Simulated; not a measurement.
Structure search for Na4IN

These are results of an electronic-structure code, DFT PBE, scalar-relativistic, plane waves, PAW, not measurements. All cells share a 420 eV cutoff and Γ-centred k meshes spaced at most about 0.3 Å⁻¹ (about 0.25 or finer for metals, 2π included). No spin polarisation.

Formation energies are uncorrected and refer to the elements' standard structures at the same level (N₂ as a molecule).

Temperature and zero-point effects are left out. Only the structures computed here compete, so a lower one can exist. The k mesh leaves some 4 meV/atom of noise in the energy of each metallic cell. These runs have no spin–orbit coupling, which can matter for I. The reference form of I is held partly by dispersion forces, which this level lacks.

Invented guesses were relaxed alike, and ends that match in structure were merged. ΔE counts from the first row. Coordination counts I or N atoms around Na (for each partner element, those within 1.25 times its shortest distance or 1.15 times the sum of covalent radii, where it is the nearest in units of that sum or under 1.3; a plus sign parts groups by distance over the sum of covalent radii; a slash parts the counts of unlike sites).

| # | reached from | type and space group | atoms | Å³/atom | coordination | ΔE (meV/atom) | gap on mesh (eV) |
| --- | --- | --- | --- | --- | --- | --- | --- |
| 1 | Mg4SiSn type (R-3m) | R-3m (No. 166) | 6 | 25.0 | Na 3+1/4 | 0 | 0.00 |
| 2 | TiNbO4 type (I-4m2) | I-4m2 (No. 119) | 6 | 32.9 | Na 2/3 | 6 | 0.00 |
| 3 | RbAlF4 type (P4/mmm) | P4/mmm (No. 123) | 6 | 28.8 | Na 2/1+4 | 22 | 0.00 |
| 4 | Na4TeSe type (P4/mmm) | P4/mmm (No. 123) | 6 | 24.2 | Na 4 | 27 | 0.00 |
| 5 | AlWO4 type (Cmmm) | Cmmm (No. 65) | 6 | 30.2 | Na 3 | 53 | 0.00 |

The lowest: Space group R-3m (No. 166), trigonal, a = 4.524 Å, c = 25.395 Å. Na on its first site has 1 N at 2.33 Å, 3 I at 3.23 Å and 3 Na at 3.29 Å; Na on its second site has 3 N at 2.63 Å, 3 Na at 2.70 Å and 3 Na at 3.29 Å; I is surrounded by 6 Na at 3.23 Å; N has 2 Na at 2.33 Å and 6 Na at 2.63 Å. Its energy over the elements is −0.25 eV/atom. A negative formation energy is needed for stability but isn't enough: competing phases decide. An observed structure of this formula, if there is one, may be missing.

```
Na I N
1.0
     2.26179    1.30584    8.46517
    -2.26179    1.30584    8.46517
     0.00000   -2.61169    8.46517
Na I N
4 1 1
Direct
  0.59194 0.59194 0.59194
  0.15324 0.15324 0.15324
  0.84676 0.84676 0.84676
  0.40806 0.40806 0.40806
  0.00000 0.00000 0.00000
  0.50000 0.50000 0.50000
```

The second: Space group I-4m2 (No. 119), tetragonal, a = 4.789 Å, c = 17.241 Å. Na on its first site has 1 N at 2.33 Å, 2 I at 3.11 Å and 4 Na at 3.28–3.40 Å; Na on its second site is surrounded by 2 N at 2.40 Å and 8 Na at 3.28–3.40 Å; around I lie 4 Na at 3.11 Å; around N lie 6 Na at 2.33–2.40 Å. Counting I or N atoms around Na, the first has Na 3+1/4 and the second has Na 2/3. Cells relaxed within their symmetry can be saddle points. Some types were kept out of the candidates beforehand, so the set may lack a known form.
